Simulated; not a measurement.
Level of theory: DFT PBE, scalar-relativistic, plane waves, PAW. All cells share a 420 eV cutoff and Γ-centred k meshes spaced at most about 0.3 Å⁻¹ (about 0.25 or finer for metals, 2π included). No spin polarisation in the final relaxations.

All energies are static (0 K, no zero-point motion). All come from trial cells, and lower structures may exist.

Question: These unrelaxed guesses for ScAl3 are each relaxed within their symmetry. Order them by the energy at which they end, lowest first.
A.

```
CELL_PARAMETERS angstrom
2.95918 0.00000 0.00000
-1.47959 2.56272 0.00000
0.00000 0.00000 9.33489
ATOMIC_POSITIONS crystal
Sc 0.00000 0.00000 0.00000
Al 0.00000 0.00000 0.50000
Al 0.66667 0.33333 0.24938
Al 0.66667 0.33333 0.75062
```

B.

```
CELL_PARAMETERS angstrom
5.63558 0.00000 0.00000
-2.81779 4.88055 0.00000
0.00000 0.00000 4.47261
ATOMIC_POSITIONS crystal
Sc 0.66667 0.33333 0.25000
Sc 0.33333 0.66667 0.75000
Al 0.83012 0.16988 0.75000
Al 0.33977 0.16988 0.75000
Al 0.83012 0.66023 0.75000
Al 0.16988 0.83012 0.25000
Al 0.66023 0.83012 0.25000
Al 0.16988 0.33977 0.25000
```

C.

```
CELL_PARAMETERS angstrom
3.78915 0.00000 0.00000
0.00000 3.78915 0.00000
0.00000 0.00000 3.78915
ATOMIC_POSITIONS crystal
Sc 0.00000 0.00000 0.00000
Al 0.00000 0.50000 0.50000
Al 0.50000 0.00000 0.50000
Al 0.50000 0.50000 0.00000
```

D.

```
CELL_PARAMETERS angstrom
0.00000 3.14321 3.14321
3.14321 0.00000 3.14321
3.14321 3.14321 0.00000
ATOMIC_POSITIONS crystal
Sc 0.00000 0.00000 0.00000
Al 0.25000 0.25000 0.25000
Al 0.75000 0.75000 0.75000
Al 0.50000 0.50000 0.50000
```

Answer: C (ends in Pm-3m, Cu3Au (L1_2) type, 0 meV/atom), B (ends in P6_3/mmc, Ni3Sn (D0_19) type, 50 meV/atom), D (ends in Fm-3m, BiF3 (D0_3) type, 0.36 eV/atom), A (ends in P-6m2, 0.38 eV/atom).

Cells relaxed within their symmetry can be saddle points. Some structure types and database cells were kept out of the candidates from the start, so a known form may be missing.

Run times: 4 of the runs behind this (PBE cell relaxation; inputs of 4 to 8 atoms) took 21 s to 2.2 min of wall time each, on one thread of Intel Xeon Platinum 8259CL (Skylake/Cascade Lake). Launch command: `dft run input.yaml --threads 1 --pin off --max-ram 2560MiB --backend cpu --events-out ev --progress --plain --runs-dir out`. The hosts were shared, and the program was a development build.
